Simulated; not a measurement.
A free-standing 2H monolayer of SrCl2 was relaxed with 5 functionals in a PAW code, cell and atoms free, the symmetry of the start kept (meshes: PBE 12×12×1, r2SCAN 6×6×1, PBEsol 6×6×1, LDA 6×6×1, HSE06 6×6×1). The structure was generated, not taken from experiment, and needn't be the ground state; spin polarisation is off.

The HSE06 result:
```xyz
3
Lattice="4.2051 0.0000 0.0000 -2.1026 3.6418 0.0000 0.0000 0.0000 31.1534" Properties=species:S:1:pos:R:3 pbc="T T F"
Sr    0.0000    2.4278    9.0000
Cl    2.1026    1.2139   10.6420
Cl    2.1026    1.2139    7.3580
```
Two periodic directions, a and b.

In-plane lattice: a = 4.205 Å, b = 4.205 Å, γ = 120.0°; thickness between the outer nuclei 3.28 Å. Sr is surrounded by 6 Cl at 2.93 Å; Cl is surrounded by 3 Sr at 2.93 Å.

**Question.** How does the cell change with r2SCAN?

**Answer.** a = 4.187 Å; the area differs by -0.9 % from HSE06's. Sr has 6 Cl at 2.93 Å; Cl has 3 Sr at 2.93 Å.

**Question.** How does the cell change with LDA?

**Answer.** a = 4.065 Å; the area differs by -6.5 % from HSE06's. Around Sr lie 6 Cl at 2.86 Å; around Cl lie 3 Sr at 2.86 Å.

**Question.** Held at the r2SCAN cell, what mean stress do LDA and PBE find, and does its sign point to their own minimum?

**Answer.** Yes. LDA -1.49 N/m, and its relaxed area is -5.7 % from r2SCAN's; PBE +0.33 N/m, and its relaxed area is +1.3 % from r2SCAN's. Compression counts positive, so a positive stress asks for a larger cell.

Timing: 7 timed runs behind this (inputs of 3 atoms) took 8.4 to 91 s of wall time each (median 14 s), on 2 threads of AMD EPYC 7R13 (Zen 3), plus one NVIDIA H100 GPU for 5 of the runs. Among them: LDA single point, 8.4 s on 2 threads; HSE06 relaxation, 91 s on one NVIDIA H100 GPU, with 2 threads. Each time covers all that its run computed. The hosts were shared, and the program was a development build.
